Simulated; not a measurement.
Theory: DFT PBE, scalar-relativistic, plane waves, PAW. Cutoff 420 eV, Γ-centred meshes of about 0.25 Å⁻¹ or finer for metals and 0.3 Å⁻¹ for insulators (2π included), Gaussian smearing. Collinear spin where magnetic atoms keep a moment.

Temperature and zero-point effects are left out.

Two relaxed structures of RuAuCl₄:

A. (ferromagnetic moments up to 0.4 μB)

```xyz
6
Lattice="3.6759 0.0000 0.0000 -1.8380 3.1834 0.0000 0.0000 0.0000 12.5693" Properties=species:S:1:pos:R:3 pbc="T T T"
Ru    0.0000    0.0000    0.0000
Au    0.0000    0.0000    6.2847
Cl    0.0000    2.1223    1.1784
Cl    0.0000    2.1223    7.8326
Cl    1.8380    1.0611    4.7368
Cl    1.8380    1.0611   11.3909
```

B. (ferromagnetic moments up to 0.4 μB)

```xyz
6
Lattice="4.0539 -5.2105 0.0000 4.0539 5.2105 0.0000 0.0000 0.0000 3.6985" Properties=species:S:1:pos:R:3 pbc="T T T"
Ru    4.0539    0.0000    1.8493
Au    0.0000    0.0000    0.0000
Cl    1.6940    0.0000    1.8493
Cl    6.4138    0.0000    1.8493
Cl    4.0539   -1.5426    0.0000
Cl    4.0539    1.5426    0.0000
```

Task: Which form is favoured at zero pressure, and by what margin per atom?

Result: B is lower, by 159 meV/atom. A has Ru and Au ordered on cadmium iodide sites, space group P-3m1 (No. 164), 24.5 Å³/atom and no gap on its mesh; B has space group Cmmm (No. 65), 26.0 Å³/atom and no gap. Counting Cl atoms around Au and Ru (those within 1.25 times the shortest such distance or 1.15 times the sum of covalent radii), A has Ru 6, Au 6 and B has Ru 6, Au 4. Both come from trial cells of a structure search, whose lowest cell (P-1, 29.6 Å³/atom) lies 106 meV/atom below the lower of the two.

Weakly bound directions are ill-defined at this level, which has no dispersion term (P-3m1, Cmmm), and this can change margins and order among such cells. These runs have no spin–orbit coupling, which can matter for Au. Another magnetic order may lie lower. With atoms moved at random, B (by 106 meV/atom) fell into a lower structure. A had no clear such test and can be a saddle point. Some structure types and database cells were kept out of the candidates from the start, so a known form may be missing.

Wall times, where recorded: PBE cell relaxation (3 runs, 6 atoms), 4.6 to 6.1 min each on 1 to 4 threads; PBE phonon run, 10 min on 3 threads. They ran on Intel Xeon Platinum 8559C (Emerald Rapids). Launch command of the longest: `dft run input.yaml --threads 3 --pin off --max-ram 7680MiB --backend cpu --events-out ev --progress --plain --runs-dir out`. Each time covers all that its run computed. The hosts were shared with other jobs. The program was a development build.
